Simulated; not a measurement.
**Ru, bcc: geometry optimisation**

Level of theory: DFT, r2SCAN, plane waves (500 eV) with PAW, scalar-relativistic. (PAW data from PBE, frozen cores regenerated.)

k-point mesh 15×15×15, Fermi-Dirac smearing 0.05 eV, starting moments 1.00 μB. Cell and atoms relax.

Starting structure:

```yaml
crystal:
  lattice:
    - [-1.5020265709, 1.5020265709, 1.5020265709]
    - [1.5020265709, -1.5020265709, 1.5020265709]
    - [1.5020265709, 1.5020265709, -1.5020265709]
  atoms:
    - { symbol: Ru, position: [0.0, 0.0, 0.0], spin: 1.0 }
hamiltonian:
  xc: r2scan
  pseudopotentials:
    kind: paw
    paw:
      Ru: "pseudopotentials/Ru.paw"
basis:
  ecutwfc: 500
  fft_grid_basis: typed
kpoints:
  mp_grid: { grid: [15, 15, 15], shift: [0, 0, 0] }
magnetization:
  spin_polarized: true
scf:
  occupations: { method: fermi_dirac, width: 0.05 }
relax:
  max_steps: 60
  f_tol: 0.01
  cell: {}
```

Question: What cell does the relaxation end in?

Answer: Im-3m (spin ignored) with a = 3.065 Å; 14.40 Å³ per atom against 13.55 at the start (6.2 %).

Question: How much energy does the relaxation gain?

Answer: 45.0 meV per atom.

Path of the relaxation (the plane waves are chosen anew near the end, which can shift the energy a little):

```tsv
step	E − E(final) (meV/atom)	V (Å³/atom)	P (GPa)	max force (eV/Å)
0	44.99	13.555	18.05	0.000
1	25.37	15.094	-10.48	0.000
2	1.24	14.490	-1.57	0.000
3	0.74	14.388	0.22	0.000
4	0.74	14.400	0.00	0.000
5	0.00	14.400	0.04	0.000
```

Question: Which magnetic state does it end in?

Answer: ferromagnetic, net 1.26 μB per atom; moments 1.26 μB.

Cost: a run of the r2SCAN relaxation behind this took 23 s on 2 threads of Arm Neoverse V1, with a peak memory of 0.34 GiB. Command: `dft run input.yaml --threads 2 --pin off --max-ram 6144MiB --backend cpu --events-out ev --progress --plain --runs-dir out`. The host was shared with other jobs. The program was a development build.
